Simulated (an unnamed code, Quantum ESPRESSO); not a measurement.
# Ballistic transmission: Cu chain with one N atom in line, part 3 of 4

Aim: the zero-bias transmission with pwcond for this junction: Cu chain with one N atom in line.

Quantum ESPRESSO 7.5; plane-wave DFT, PBE, GBRV ultrasoft pseudopotentials; cross-check by the unnamed code with PAW datasets.

So far. Step 2 (Ground state): The run needed 55 iterations to bring the estimated error under 1e-07 Ry; the largest force on any atom, held or free, is 0.50 eV/Å.

## Step 4: Transmission with pwcond.x

Level of this step: transmission by pwcond, lead and junction from one cell; plane-wave DFT, PBE, GBRV ultrasoft pseudopotentials (Quantum ESPRESSO).

The input, cond.w.in:

```
&inputcond
  outdir = './out'
  prefixt = 'scf'
  tran_file = 'cond.w.dat'
  bdl = 0.6133333333
  bds = 3.2153066667
  ikind = 1
  ewind = 4.0
  epsproj = 1e-05
  nz1 = 11
  energy0 = 2.0
  denergy = -0.1
/
1
  0.00000000 0.00000000 1.00000000
41
```

Started as:

```console
$ OMP_NUM_THREADS=1 mpirun -n 2 pwcond.x -in cond.w.in > cond.w.out
```

The program printed:

```text
[banner, memory and clock lines left out]
Program PWCOND v.7.5 starts
[citation notice left out]

[...]
./out/scf.save/

[...]
negative rho (up, down):  6.184E-06 0.000E+00
     Reading collected, re-writing distributed wavefunctions

===== INPUT FILE containing all the regions =====

     GEOMETRY:

     lattice parameter (alat)  =      14.1729  a.u.
     the volume                =    9153.8289 (a.u.)^3
     the cross section         =     200.8724 (a.u.)^2
     l of the unit cell        =       3.2153 (alat)
     number of atoms/cell      =           11
     number of atomic types    =            2

     crystal axes: (cart. coord. in units of alat)
               a(1) = (  1.0000  0.0000  0.0000 )
               a(2) = (  0.0000  1.0000  0.0000 )
               a(3) = (  0.0000  0.0000  3.2153 )

   Cartesian axes

     site n.     atom                  positions (alat units)
          1        Cu     tau(  1)=(  0.5000  0.5000  3.2153  )
          2        Cu     tau(  2)=(  0.5000  0.5000  0.3067  )
          3        Cu     tau(  3)=(  0.5000  0.5000  0.6133  )
          4        Cu     tau(  4)=(  0.5000  0.5000  0.9200  )
          5        Cu     tau(  5)=(  0.5000  0.5000  1.2267  )
          6        N      tau(  6)=(  0.5000  0.5000  1.4543  )
          7        Cu     tau(  7)=(  0.5000  0.5000  1.6820  )
          8        Cu     tau(  8)=(  0.5000  0.5000  1.9886  )
          9        Cu     tau(  9)=(  0.5000  0.5000  2.2953  )
         10        Cu     tau( 10)=(  0.5000  0.5000  2.6020  )
         11        Cu     tau( 11)=(  0.5000  0.5000  2.9086  )

     nr1s                      =           54
     nr2s                      =           54
     nr3s                      =          180
     nr1sx                     =           54
     nr2sx                     =           54
     nr3sx                     =          180
     nr1                       =           60
     nr2                       =           60
     nr3                       =          192
     nr1x                      =           60
     nr2x                      =           60
     nr3x                      =          192

 _______________________________
  Radii of nonlocal spheres:

     type       ibeta     ang. mom.          radius (alat units)
       Cu         1         0                    0.1102
       Cu         2         0                    0.1102
       Cu         3         1                    0.1102
       Cu         4         1                    0.1102
       Cu         5         2                    0.1102
       Cu         6         2                    0.1102
       N          1         0                    0.0853
       N          2         0                    0.0853
       N          3         1                    0.0853
       N          4         1                    0.0853
----- General information -----

--- T calc. with identical leads (ikind=1) ---

     nrx                       =           54
     nry                       =           54
     nz1                       =           11

     energy0               =         2.0E+00
     denergy               =        -1.0E-01
     nenergy               =         41
     ecut2d                =         3.4E+01
     ewind                 =         4.0E+00
     epsproj               =         1.0E-05

     number of k_|| points=    1
                       cryst. coord.
        k(    1) = (   0.0000000   0.0000000), wk =   1.0000000
----- Information about left/right lead -----

     nocros                   =           18
     noins                    =           18
     norb                     =           54
     norbf                    =          170
     nrz                      =           34

      iorb      type   ibeta   ang. mom.   m       position (alat)
        1        1       1        0        1   taunew(   1)=(  0.5000  0.5000  0.0000)
        2        1       2        0        1   taunew(   2)=(  0.5000  0.5000  0.0000)
[...]
54        1       6        2        5   taunew(  54)=(  0.5000  0.5000  0.6133)
    k slab    z(k)  z(k+1)     crossing(iorb=1,norb)
    1   0.0000 0.0180 0.0180   111111111111111111000000000000000000000000000000000000
    2   0.0180 0.0361 0.0180   111111111111111111000000000000000000000000000000000000
[...]
34   0.5953 0.6133 0.0180   000000000000000000000000000000000000111111111111111111
----- Information about scattering region -----

     noins                    =          134
     norb                     =          170
     norbf                    =          170
     nrz                      =          146

      iorb      type   ibeta   ang. mom.   m       position (alat)
        1        1       1        0        1   taunew(   1)=(  0.5000  0.5000  0.0000)
        2        1       2        0        1   taunew(   2)=(  0.5000  0.5000  0.0000)
[...]
170        1       6        2        5   taunew( 170)=(  0.5000  0.5000  2.6020)
 ngper, shell number =          545          70
 ngper, n2d =          545         143
---  E-Ef =    2.0000000  k =    0.0000000   0.0000000
---  ie =          1  ik =          1
 Nchannels of the left tip =            0
 Right moving states:
   k1(2pi/a)   k2(2pi/a)   E-Ef (eV)
 Left moving states:
   k1(2pi/a)   k2(2pi/a)   E-Ef (eV)

 to transmit
          E-Ef(ev), T =    2.0000000   0.0000000
---  E-Ef =    1.9000000  k =    0.0000000   0.0000000
---  ie =          2  ik =          1
 Nchannels of the left tip =            0
 Right moving states:
   k1(2pi/a)   k2(2pi/a)   E-Ef (eV)
 Left moving states:
   k1(2pi/a)   k2(2pi/a)   E-Ef (eV)

 to transmit
          E-Ef(ev), T =    1.9000000   0.0000000
---  E-Ef =    1.8000000  k =    0.0000000   0.0000000
---  ie =          3  ik =          1
 Nchannels of the left tip =            0
 Right moving states:
   k1(2pi/a)   k2(2pi/a)   E-Ef (eV)
 Left moving states:
   k1(2pi/a)   k2(2pi/a)   E-Ef (eV)

 to transmit
          E-Ef(ev), T =    1.8000000   0.0000000
[... further energies and points left out ...]
---  E-Ef =   -1.8000000  k =    0.0000000   0.0000000
---  ie =         39  ik =          1
 Nchannels of the left tip =            0
 Right moving states:
   k1(2pi/a)   k2(2pi/a)   E-Ef (eV)
 Left moving states:
   k1(2pi/a)   k2(2pi/a)   E-Ef (eV)

 to transmit
          E-Ef(ev), T =   -1.8000000   0.0000000
---  E-Ef =   -1.9000000  k =    0.0000000   0.0000000
---  ie =         40  ik =          1
 Nchannels of the left tip =            0
 Right moving states:
   k1(2pi/a)   k2(2pi/a)   E-Ef (eV)
 Left moving states:
   k1(2pi/a)   k2(2pi/a)   E-Ef (eV)

 to transmit
          E-Ef(ev), T =   -1.9000000   0.0000000
---  E-Ef =   -2.0000000  k =    0.0000000   0.0000000
---  ie =         41  ik =          1
 Nchannels of the left tip =            0
 Right moving states:
   k1(2pi/a)   k2(2pi/a)   E-Ef (eV)
 Left moving states:
   k1(2pi/a)   k2(2pi/a)   E-Ef (eV)

 to transmit
          E-Ef(ev), T =   -2.0000000   0.0000000
   T_tot     2.00000      0.00000E+00
   T_tot     1.90000      0.00000E+00
   T_tot     1.80000      0.00000E+00
   T_tot     1.70000      0.00000E+00
   T_tot     1.60000      0.00000E+00
   T_tot     1.50000      0.00000E+00
   T_tot     1.40000      0.00000E+00
   T_tot     1.30000      0.00000E+00
   T_tot     1.20000      0.00000E+00
   T_tot     1.10000      0.00000E+00
   T_tot     1.00000      0.00000E+00
   T_tot     0.90000      0.00000E+00
   T_tot     0.80000      0.00000E+00
   T_tot     0.70000      0.00000E+00
   T_tot     0.60000      0.00000E+00
   T_tot     0.50000      0.00000E+00
   T_tot     0.40000      0.00000E+00
   T_tot     0.30000      0.00000E+00
   T_tot     0.20000      0.92965E+00
   T_tot     0.10000      0.10565E+01
   T_tot    -0.00000      0.11820E+01
   T_tot    -0.10000      0.00000E+00
   T_tot    -0.20000      0.13075E+01
   T_tot    -0.30000      0.21669E+00
   T_tot    -0.40000      0.16313E+01
   T_tot    -0.50000      0.16879E+01
   T_tot    -0.60000      0.00000E+00
   T_tot    -0.70000      0.00000E+00
   T_tot    -0.80000      0.13165E+01
   T_tot    -0.90000      0.25402E+01
   T_tot    -1.00000      0.43390E+00
   T_tot    -1.10000      0.00000E+00
   T_tot    -1.20000      0.00000E+00
   T_tot    -1.30000      0.00000E+00
   T_tot    -1.40000      0.00000E+00
   T_tot    -1.50000      0.00000E+00
   T_tot    -1.60000      0.00000E+00
   T_tot    -1.70000      0.00000E+00
   T_tot    -1.80000      0.00000E+00
   T_tot    -1.90000      0.00000E+00
   T_tot    -2.00000      0.00000E+00

[...]
```

The run finished, but its numbers are not taken as the system's. The fault: channel counts that the second code doesn't bear out, a failure of the reduced basis or of the integration along z.

## Step 5: The open system, with nenergy = 0

One more run, with a changed input.

The input, cond.bad.in:

```
&inputcond
  outdir = './out'
  prefixt = 'scf'
  tran_file = 'cond.bad.dat'
  bdl = 0.6133333333
  bds = 3.2153066667
  ikind = 1
  ewind = 4.0
  epsproj = 1e-05
  nz1 = 7
  energy0 = 2.0
  denergy = -0.1
/
1
  0.00000000 0.00000000 1.00000000
0
```

Started as:

```console
$ OMP_NUM_THREADS=1 mpirun -n 2 pwcond.x -in cond.bad.in > cond.bad.out
```

The program printed:

```text
[banner, memory and clock lines left out]
Program PWCOND v.7.5 starts
[citation notice left out]

[...]
./out/scf.save/

[...]
negative rho (up, down):  6.184E-06 0.000E+00
     Reading collected, re-writing distributed wavefunctions

===== INPUT FILE containing all the regions =====

     GEOMETRY:

     lattice parameter (alat)  =      14.1729  a.u.
     the volume                =    9153.8289 (a.u.)^3
     the cross section         =     200.8724 (a.u.)^2
     l of the unit cell        =       3.2153 (alat)
     number of atoms/cell      =           11
     number of atomic types    =            2

     crystal axes: (cart. coord. in units of alat)
               a(1) = (  1.0000  0.0000  0.0000 )
               a(2) = (  0.0000  1.0000  0.0000 )
               a(3) = (  0.0000  0.0000  3.2153 )

   Cartesian axes

     site n.     atom                  positions (alat units)
          1        Cu     tau(  1)=(  0.5000  0.5000  3.2153  )
          2        Cu     tau(  2)=(  0.5000  0.5000  0.3067  )
          3        Cu     tau(  3)=(  0.5000  0.5000  0.6133  )
          4        Cu     tau(  4)=(  0.5000  0.5000  0.9200  )
          5        Cu     tau(  5)=(  0.5000  0.5000  1.2267  )
          6        N      tau(  6)=(  0.5000  0.5000  1.4543  )
          7        Cu     tau(  7)=(  0.5000  0.5000  1.6820  )
          8        Cu     tau(  8)=(  0.5000  0.5000  1.9886  )
          9        Cu     tau(  9)=(  0.5000  0.5000  2.2953  )
         10        Cu     tau( 10)=(  0.5000  0.5000  2.6020  )
         11        Cu     tau( 11)=(  0.5000  0.5000  2.9086  )

     nr1s                      =           54
     nr2s                      =           54
     nr3s                      =          180
     nr1sx                     =           54
     nr2sx                     =           54
     nr3sx                     =          180
     nr1                       =           60
     nr2                       =           60
     nr3                       =          192
     nr1x                      =           60
     nr2x                      =           60
     nr3x                      =          192

 _______________________________
  Radii of nonlocal spheres:

     type       ibeta     ang. mom.          radius (alat units)
       Cu         1         0                    0.1102
       Cu         2         0                    0.1102
       Cu         3         1                    0.1102
       Cu         4         1                    0.1102
       Cu         5         2                    0.1102
       Cu         6         2                    0.1102
       N          1         0                    0.0853
       N          2         0                    0.0853
       N          3         1                    0.0853
       N          4         1                    0.0853
----- General information -----

--- T calc. with identical leads (ikind=1) ---

     nrx                       =           54
     nry                       =           54
     nz1                       =            7

     energy0               =         2.0E+00
     denergy               =        -1.0E-01
     nenergy               =          0
     ecut2d                =         3.4E+01
     ewind                 =         4.0E+00
     epsproj               =         1.0E-05

     number of k_|| points=    1
                       cryst. coord.
        k(    1) = (   0.0000000   0.0000000), wk =   1.0000000
----- Information about left/right lead -----

     nocros                   =           18
     noins                    =           18
     norb                     =           54
     norbf                    =          170
     nrz                      =           34

      iorb      type   ibeta   ang. mom.   m       position (alat)
        1        1       1        0        1   taunew(   1)=(  0.5000  0.5000  0.0000)
        2        1       2        0        1   taunew(   2)=(  0.5000  0.5000  0.0000)
[...]
54        1       6        2        5   taunew(  54)=(  0.5000  0.5000  0.6133)
    k slab    z(k)  z(k+1)     crossing(iorb=1,norb)
    1   0.0000 0.0180 0.0180   111111111111111111000000000000000000000000000000000000
    2   0.0180 0.0361 0.0180   111111111111111111000000000000000000000000000000000000
[...]
34   0.5953 0.6133 0.0180   000000000000000000000000000000000000111111111111111111
----- Information about scattering region -----

     noins                    =          134
     norb                     =          170
     norbf                    =          170
     nrz                      =          146

      iorb      type   ibeta   ang. mom.   m       position (alat)
        1        1       1        0        1   taunew(   1)=(  0.5000  0.5000  0.0000)
        2        1       2        0        1   taunew(   2)=(  0.5000  0.5000  0.0000)
[...]
170        1       6        2        5   taunew( 170)=(  0.5000  0.5000  2.6020)
 ngper, shell number =          545          70
 ngper, n2d =          545         135

[...]
```

The run finished, but its numbers are not taken as the system's. The fault: no energies.

[end of part 3 of 4]

[Logs are printed without paths, hosts, clocks, repeated set-up lines and the standing remarks that a program may print on its own settings, such as how far it seeks lower states.]

[Hosts, paths, dates, database ids (printed as entryN), source tags and the programs' standing remarks are cut or masked in the printed files.]

[Maps of the electrostatic potential energy from the unnamed code leave out the sawtooth potential of an applied field or a dipole correction, so their vacuum need not be flat; planar profiles and work functions include it.]
